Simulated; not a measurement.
# In2Ga3N5 (I4/mmm)

Theory: DFT PBE, scalar-relativistic, plane waves, PAW.

Settings: cutoff 420 eV, Γ-centred mesh 16×16×16 on the computed 10-atom cell, Gaussian smearing of 0.10 eV; no spin polarisation.

The structure is relaxed at this level of theory with its symmetry kept, and needn't be the ground state of this composition.

Space group I4/mmm (No. 139), tetragonal, a = 3.174 Å, c = 22.297 Å. Around In lie 6 N at 2.24–2.29 Å; Ga on a site of symmetry 4mm has 1 N at 2.03 Å and 5 N at 2.24–2.27 Å; Ga on a site of symmetry 4/mmm has 6 N at 2.24–2.27 Å; N on a site of symmetry 4mm is surrounded by 1 Ga at 2.03 Å, 4 Ga at 2.24 Å and 1 In at 2.29 Å; around N on a second site of symmetry 4mm lie 4 In at 2.24 Å and 2 Ga at 2.27 Å; N on a site of symmetry 4/mmm has 4 Ga at 2.24 Å and 2 In at 2.28 Å.

| Property | Result |
| --- | --- |
| Volume per atom | 11.23 Å³ |
| Formation energy from the elements' standard states (uncorrected) | +0.247 eV/atom |
| Kohn–Sham band gap | none (metal) |
| Density of states at the Fermi level | 0.2 states/eV per cell |
| Orbital (Löwdin) character within 0.5 eV of the Fermi level | N 2p 87 % |
| Bader charge by site (e) | In (2 in the cell) 1.62, Ga (2 in the cell) 1.54, Ga (1 in the cell) 1.49, N (2 in the cell) -1.57, N (2 in the cell) -1.56, N (1 in the cell) -1.55 |

The cell was found from a structure generator's guess, not taken from experiment. Löwdin shares on free-atom orbitals overweight diffuse shells.

Wall time of the runs with 10 atoms in the input, where recorded: PBE single point, 5.3 min; PBE cell relaxation, 9 min. They ran on 4 threads of Intel Xeon at 2.5 GHz (Skylake/Cascade Lake). Launch command: `dft run input.yaml --threads 4 --pin off --max-ram 8192MiB --backend cpu --events-out ev --progress --plain --runs-dir out`. This isn't a like-for-like benchmark. The hosts were shared, and the program was a development build.
